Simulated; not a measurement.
MgNi2S3: rattling a relaxed structure

The structure comes from a generated guess, relaxed at this level; another structure or a mixture of phases may lie lower.

Theory: DFT PBE, scalar-relativistic, plane waves, PAW. Plane waves to 420 eV, a k mesh through Γ of 12×12×6 on the computed 6-atom cell and Gaussian smearing (0.10 eV); no spin polarisation.

The cell below (6 atoms, space group P-3m1 (No. 164)) is relaxed within its symmetry.

```yaml
crystal:
  lattice:
    - [3.49595, 0.00000, 0.00000]
    - [-1.74797, 3.02758, 0.00000]
    - [0.00000, 0.00000, 8.33530]
  atoms:
    - { symbol: Mg, position: [0.00000, 0.00000, 0.00000] }
    - { symbol: Ni, position: [0.33333, 0.66667, 0.66312] }
    - { symbol: Ni, position: [0.66667, 0.33333, 0.33688] }
    - { symbol: S, position: [0.66667, 0.33333, 0.80593] }
    - { symbol: S, position: [0.00000, 0.00000, 0.50000] }
    - { symbol: S, position: [0.33333, 0.66667, 0.19407] }
```

For the test a repeat of it with 12 atoms (edges 3.50, 6.06, 8.34 Å) was strained at random (σ = 1.5 % a component), the atoms were moved at random (σ = 0.10 Å), and all was relaxed again on a coarse 6×4×4 mesh (in the run’s order of axes) with 0.20 eV smearing, with no symmetry imposed.

No Hubbard U is applied to the 3d shell of Ni. Trial moments died out on the coarse mesh, so the last step has no spin; another magnetic start might hold.

Problem. What happens?

Solution. It returns, within 1 meV/atom of the unmoved cell on that mesh and with the same symmetry when read at 0.1 Å (P1 at 0.01 Å, so small strains and shifts remain). So it is stable against the distortions that fit this cell and that this random move excites. Modes that don't fit the cell aren't tested. Another cell of MgNi2S3 relaxed alike, in P6_3/mmc, lies 26 meV/atom lower, so this cell isn't the stable form at this level.

Wall-clock times with 6 to 12 atoms in the input, where recorded: PBE single point (2 runs), 3.9 to 11 s each; PBE cell relaxation (3 runs), 39 s to 2.7 min each. They ran on one thread of AMD EPYC 9B45 (Zen 5). Launch command: `dft run input.yaml --threads 1 --pin off --max-ram 2560MiB --backend cpu --events-out ev --progress --plain --runs-dir out`. The times give a sense of scale, and aren't a controlled comparison. The hosts were shared with other jobs. The program was a development build.
